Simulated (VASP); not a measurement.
Crystal: BeCdO2.

```
CELL_PARAMETERS angstrom
3.75952 0.00000 0.00000
0.00000 3.75952 0.00000
0.00000 0.00000 3.09772
ATOMIC_POSITIONS crystal
Be 0.50000 0.50000 0.50000
Cd 0.00000 0.00000 0.00000
O 0.00000 0.50000 0.00000
O 0.50000 0.00000 0.00000
```

The cell was built by a generator and needn't be a form met in nature.

```yaml
Program: VASP 6.6.1
Task: relaxation of cell and atoms
Functional: PBE
Potentials_or_basis: VASP PAW PBE potentials, release 64 (Be, Cd, O)
Cutoff: 520 eV
k_mesh: 4 × 4 × 5
Occupations: gaussian, width 0.15 eV
Spin: no spin polarisation
```

At the start: pressure 50.7 GPa; volume 10.95 Å³/atom.

Task: How do energy, volume and symmetry change on relaxing?

Result: Over 8 steps the energy falls by 602.6 meV/atom and the volume is 12.35 Å³/atom (+12.8 %); space group P4/mmm (No. 123, to 0.05 Å).

Step by step:
```
step  energy change (eV)  largest force (eV/Å)  pressure (GPa)  volume (Å³)
   1              0.0000                0.0000           50.68        43.78
   2              0.1555                0.0000          -27.06        67.70
   3             -2.2762                0.0000           -6.73        53.93
   4             -2.2873                0.0000           -5.24        53.32
   5             -2.2875                0.0000           -3.76        52.95
   6             -2.3874                0.0000           -2.27        50.92
   7             -2.4097                0.0000           -0.52        49.23
   8             -2.4105                0.0000           -0.35        49.41
```

Final structure:
```cif
data_structure
_symmetry_space_group_name_H-M 'P 1'
_symmetry_Int_Tables_number 1
_cell_length_a 4.1725
_cell_length_b 4.1725
_cell_length_c 2.8379
_cell_angle_alpha 90.000
_cell_angle_beta 90.000
_cell_angle_gamma 90.000
_cell_volume 49.41
loop_
_atom_site_label
_atom_site_type_symbol
_atom_site_fract_x
_atom_site_fract_y
_atom_site_fract_z
_atom_site_occupancy
Be1 Be 0.50000 0.50000 0.50000 1
Cd1 Cd 0.00000 0.00000 0.00000 1
O1 O 0.00000 0.50000 0.00000 1
O2 O 0.50000 0.00000 0.00000 1
```

Caveat: the k mesh is coarse (spacing up to 0.42 Å⁻¹), so the values aren't converged.

The PBE cell relaxation behind this (4 atoms in its input) took 22 s on 4 MPI ranks of Intel Xeon Platinum 8488C (Sapphire Rapids). Command: `mpirun -np 4 vasp_std > vasp.out`. The host was shared, so the time is rough.
